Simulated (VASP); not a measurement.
Wanted: the native input for a VASP 6.6.1 run.

```yaml
Task: single point
Functional: PBE
Dispersion: D3(BJ)
Potentials_or_basis: VASP PAW PBE potentials, release 64 (W_sv, S)
Cutoff: 520 eV
k_mesh: 12 × 12 × 1
Occupations: gaussian, width 0.1 eV
Spin: no spin polarisation
Dipole_correction: yes
Further_INCAR_settings: ALGO = Fast; EDIFF = 1e-07; NBANDS = 35
```

The structure of WS2 lies in POSCAR:

```
WS2
1.0
    3.1682885381      0.0000000000      0.0000000000
   -1.5841442690      2.7438183605      0.0000000000
    0.0000000000      0.0000000000     23.8721544203
W S
2 4
Direct
    0.0000000000      0.0000000000      0.2552362262
   -0.1666666667      0.6666666667      0.5369903189
    0.3333333333      0.6666666667      0.3219683098
    0.6666666667      0.3333333333      0.1885041426
    0.1666666667      1.3333333333      0.6037224025
    0.5000000000      1.0000000000      0.4702582353
```

The cell was built by a generator and needn't be a form met in nature.

The cell isn't the ideal one: upper layer slid by (1/6, 2/6) of the cell.

These files were run (other wordings do the same):

INCAR

```
SYSTEM = WS2
  PREC = Accurate
  ENCUT = 520
  EDIFF = 1E-7
  ISMEAR = 0
  SIGMA = 0.1
  LREAL = .FALSE.
  LASPH = .TRUE.
  NELM = 100
  ALGO = Fast
  ISIF = 2
  LWAVE = .FALSE.
  LCHARG = .TRUE.
  LDIPOL = .TRUE.
  IDIPOL = 3
  DIPOL = 0.5 0.5 0.396
  GGA = PE
  IVDW = 12
  LELF = .TRUE.
  LVHAR = .TRUE.
  LVACPOTAV = .TRUE.
  NBANDS = 35
```

KPOINTS

```
regular mesh
0
G
  12 12 1
  0 0 0
```

Potentials or basis: VASP PAW PBE potentials, release 64 (W_sv, S).

Command:

```console
$ cat potpaw_PBE.64/W_sv/POTCAR potpaw_PBE.64/S/POTCAR > POTCAR
$ mpirun -np 1 vasp_std > vasp.out
```

It gave:

| Property | Result |
| --- | --- |
| Largest force | 0.094 eV/Å |
| Band gap on the k mesh | none (metal or under the smearing width) |
| Dispersion energy per atom | -0.347 eV |
| Work function of the upper face | 4.85 eV |
| Work function of the lower face | 4.85 eV |

Wall time 5.6 min on 1 thread of Intel(R) Xeon(R) Platinum 8559C (Emerald Rapids), on a shared host, peak memory 0.46 GiB.
